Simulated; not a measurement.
Structure optimisation: lanthanum, simple cubic

Theory: DFT, PBEsol, plane waves (420 eV) with PAW, scalar-relativistic. The PAW files were generated under PBE, with cores re-solved for the functional.

k-point mesh 9×9×9, Fermi-Dirac smearing 0.1 eV, no spin polarisation. Cell and atoms relax.

Starting structure:

```yaml
crystal:
  lattice:
    - [3.4315615435, 0.0, 0.0]
    - [0.0, 3.4315615435, 0.0]
    - [0.0, 0.0, 3.4315615435]
  atoms:
    - { symbol: La, position: [0.0, 0.0, 0.0] }
hamiltonian:
  xc: pbesol
  pseudopotentials:
    kind: paw
    paw:
      La: "pseudopotentials/La.paw"
basis:
  ecutwfc: 420
  fft_grid_basis: typed
kpoints:
  mp_grid: { grid: [9, 9, 9], shift: [0, 0, 0] }
magnetization:
  spin_polarized: false
scf:
  occupations: { method: fermi_dirac, width: 0.1 }
relax:
  max_steps: 60
  f_tol: 0.01
  cell: {}
output:
  write_density: true
  write_potential: true
  elf: true
  volumetric_format: npy
```

Question: What cell does the relaxation end in?

Answer: Pm-3m with a = 3.222 Å; 33.45 Å³ per atom against 40.41 at the start (-17.2 %).

Question: How much energy does the relaxation gain?

Answer: 92.0 meV per atom.

Cost: the PBEsol relaxation behind this needed 2.5 s of wall time on 2 threads of Arm Neoverse V2. The host was shared, so the time is rough. The program was a development build.
